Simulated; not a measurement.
Fe, simple cubic: geometry optimisation

Theory: DFT, PBEsol, plane waves (420 eV) with PAW, scalar-relativistic. (PAW data from PBE, frozen cores regenerated.)

k-point mesh 13×13×13, Fermi-Dirac smearing 0.05 eV, starting moments 2.50 μB. Cell and atoms relax.

Starting structure:

```yaml
crystal:
  lattice:
    - [2.3342634294, 0.0, 0.0]
    - [0.0, 2.3342634294, 0.0]
    - [0.0, 0.0, 2.3342634294]
  atoms:
    - { symbol: Fe, position: [0.0, 0.0, 0.0], spin: 2.5 }
hamiltonian:
  xc: pbesol
  pseudopotentials:
    kind: paw
    paw:
      Fe: "pseudopotentials/Fe.paw"
basis:
  ecutwfc: 420
  fft_grid_basis: typed
kpoints:
  mp_grid: { grid: [13, 13, 13], shift: [0, 0, 0] }
magnetization:
  spin_polarized: true
scf:
  occupations: { method: fermi_dirac, width: 0.05 }
relax:
  max_steps: 60
  f_tol: 0.01
  cell: {}
```

Q: What cell does the relaxation end in?

A: Pm-3m (spin ignored) with a = 2.329 Å; 12.63 Å³ per atom against 12.72 at the start (-0.7 %).

Q: How much energy does the relaxation gain?

A: 0.2 meV per atom.

Path of the relaxation (the plane waves are chosen anew near the end, which can shift the energy a little):

```tsv
step	E − E(final) (meV/atom)	V (Å³/atom)	P (GPa)	max force (eV/Å)
0	0.24	12.719	-0.92	0.000
1	0.05	12.679	-0.49	0.000
2	-0.05	12.634	0.01	0.000
3	0.00	12.634	0.01	0.000
```

Q: Which magnetic state does it end in?

A: ferromagnetic, net 2.35 μB per atom; moments 2.30 μB.

Time and hardware: the PBEsol relaxation behind this took 5.1 s on 2 threads (processor not recorded). The program was a development build.
